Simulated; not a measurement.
# TiSb under compression and expansion

```cif
data_structure
_symmetry_space_group_name_H-M 'P 1'
_symmetry_Int_Tables_number 1
_cell_length_a 4.4286
_cell_length_b 4.4286
_cell_length_c 4.4286
_cell_angle_alpha 60.000
_cell_angle_beta 60.000
_cell_angle_gamma 60.000
_cell_volume 61.42
loop_
_atom_site_label
_atom_site_type_symbol
_atom_site_fract_x
_atom_site_fract_y
_atom_site_fract_z
_atom_site_occupancy
Ti1 Ti 0.00000 0.00000 0.00000 1
Sb1 Sb 0.25000 0.25000 0.25000 1
```

The runs use the primitive cell with vectors (0.000, 3.131, 3.131), (3.131, 0.000, 3.131), (3.131, 3.131, 0.000) Å, to which the k mesh refers.

The structure comes from a relaxation in the same program, started in the zincblende type, and has space group F-43m. Whether it is a known phase or the ground state wasn't checked.

Spin polarisation is left out, and whether a magnetic state lies lower isn't shown here.

Spin–orbit coupling is left out, though it moves levels of the heavy atoms by tenths of an eV or more.

Levels of theory: DFT, PBE, all-electron LAPW, scalar-relativistic; DFT, PBE, PAW with the program's default frozen-core files, scalar-relativistic.

For LAPW: a Γ-centred 9×9×9 k mesh, Fermi–Dirac smearing of 0.05 eV, basis error target 0.5 meV/atom, no spin polarisation. PAW takes a cutoff of 420 eV at this cell. The runs share mesh, smearing and spin set-up. Plane-wave (PAW) pressures include the program's estimate of the Pulay term.

The cell above is scaled evenly, with fractional coordinates and shape held.

| V/V(cell) | V (Å³/atom) | P, LAPW (GPa) | P, PAW (GPa) |
| --- | --- | --- | --- |
| 0.9405 | 28.881 | 3.69 | 3.69 |
| 0.9800 | 30.094 | 1.10 | 1.10 |
| 1.0000 | 30.708 | -0.02 | -0.02 |
| 1.0200 | 31.322 | -1.03 | -1.03 |
| 1.0600 | 32.551 | -2.76 | -2.77 |

Task: What do Birch–Murnaghan fits to the pressures give?

Result: LAPW: V0 = 30.70 Å³/atom, B0 = 53 GPa, B0′ = 4.2; PAW: V0 = 30.70 Å³/atom, B0 = 53 GPa, B0′ = 4.2.

PAW's V0 lies 0.00 % from the all-electron value and its B0 0.1 %. Symmetry fixes shape and coordinates here, so this is the relaxed modulus.

Cost: 10 timed runs behind this (inputs of 2 atoms) took 5.7 to 36 s of wall time each (median 17 s), on one thread (processor not recorded). Launch command: `dft run input.yaml --threads 1 --pin off --max-ram 2048MiB --backend cpu --events-out ev --progress --plain --runs-dir out`. The program was a development build.
